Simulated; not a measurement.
# Th₃Sb₄ with one atom moved — 121Sb NMR of the central transition

Cell: a COD entry, relaxed with r2SCAN at fixed cell and then changed (atom 9 (Sb) moved by 0.05 Å).

```cif
data_structure
_symmetry_space_group_name_H-M 'P 1'
_symmetry_Int_Tables_number 1
_cell_length_a 8.1164
_cell_length_b 8.1164
_cell_length_c 8.1164
_cell_angle_alpha 109.471
_cell_angle_beta 109.471
_cell_angle_gamma 109.471
_cell_volume 411.59
loop_
_atom_site_label
_atom_site_type_symbol
_atom_site_fract_x
_atom_site_fract_y
_atom_site_fract_z
_atom_site_occupancy
Th1 Th 0.25000 0.62500 0.37500 1
Th2 Th 0.37500 0.25000 0.62500 1
Th3 Th 0.75000 0.87500 0.12500 1
Th4 Th 0.12500 0.75000 0.87500 1
Th5 Th 0.62500 0.37500 0.25000 1
Th6 Th 0.87500 0.12500 0.75000 1
Sb7 Sb 0.15886 0.15886 0.15886 1
Sb8 Sb 0.84114 0.50000 0.00000 1
Sb9 Sb 0.50000 0.00534 0.34647 1
Sb10 Sb 0.00000 0.84114 0.50000 1
Sb11 Sb 0.34114 0.50000 0.00000 1
Sb12 Sb 0.65886 0.65886 0.65886 1
Sb13 Sb 0.00000 0.34114 0.50000 1
Sb14 Sb 0.50000 0.00000 0.84114 1
```

Atoms are numbered from 1 in the order listed; like atoms form one site, named after its first atom.

All values are calculated (DFT, r2SCAN, plane waves and PAW, scalar-relativistic, 500 eV cutoff, Γ-centred 4×4×4 k-points, Fermi–Dirac smearing 0.02 eV), not measured.

121Sb has I = 5/2 and Q = -543.0 mb (Pyykkö 2018); at 28.2 T its Larmor frequency is ν₀ = 289.2 MHz (from the bare nuclear moment; shielding lowers the observed one by a per cent or two). Only the quadrupole interaction is simulated: positions count from each site's isotropic chemical shift, and shift anisotropy, dipolar and J coupling are left out.

Task: Simulate the second-order pattern (static powder, Gaussian broadening 6 kHz) of site Sb10 (6 Th at 3.20–3.28 Å, 3 Sb at 3.53 Å).

Result: The calculation gives C_Q = 40.8 MHz and η = 0.05, so ν_Q = 6.13 MHz and the centre of gravity lies at -120 ppm (-34.7 kHz).

offset (kHz), height and a bar:
```
   -134.1          0 
   -128.6          1 
   -123.1         23 #######
   -117.6         71 #####################
   -112.2        100 ##############################
   -106.7        100 ##############################
   -101.2         72 ######################
    -95.7         59 ##################
    -90.2         52 ################
    -84.8         48 ##############
    -79.3         45 #############
    -73.8         42 #############
    -68.3         40 ############
    -62.8         39 ############
    -57.3         37 ###########
    -51.9         36 ###########
    -46.4         35 ###########
    -40.9         35 ##########
    -35.4         34 ##########
    -29.9         34 ##########
    -24.5         34 ##########
    -19.0         33 ##########
    -13.5         33 ##########
     -8.0         34 ##########
     -2.5         32 ##########
      2.9         27 ########
      8.4         27 ########
     13.9         27 ########
     19.4         29 #########
     24.9         30 #########
     30.3         32 ##########
     35.8         34 ##########
     41.3         38 ###########
     46.8         43 #############
     52.3         52 ###############
     57.7         74 ######################
     63.2         93 ############################
     68.7         29 #########
     74.2          1 
     79.7          0
```

Without spin–orbit coupling the gradients at and beside Th can be off by some per cent, at some sites by more. With these PAW files V_zz is typically within 2 to 3 % of all-electron values, but misses above 10 % occur on Sb. With a gap of 0.2 eV on this mesh, the gradients can still move by some per cent as the k-mesh gets denser. The atoms aren't relaxed after the move (largest force 0.4 eV/Å).

The run behind this (14 atoms in its input) took 8.5 min of wall time on one thread of Arm Neoverse V2. The command was `dft run input.yaml --threads 1 --pin off --max-ram 3072MiB --backend cpu --events-out ev --progress --plain --runs-dir out`. The host was shared with other jobs. The program was a development build.
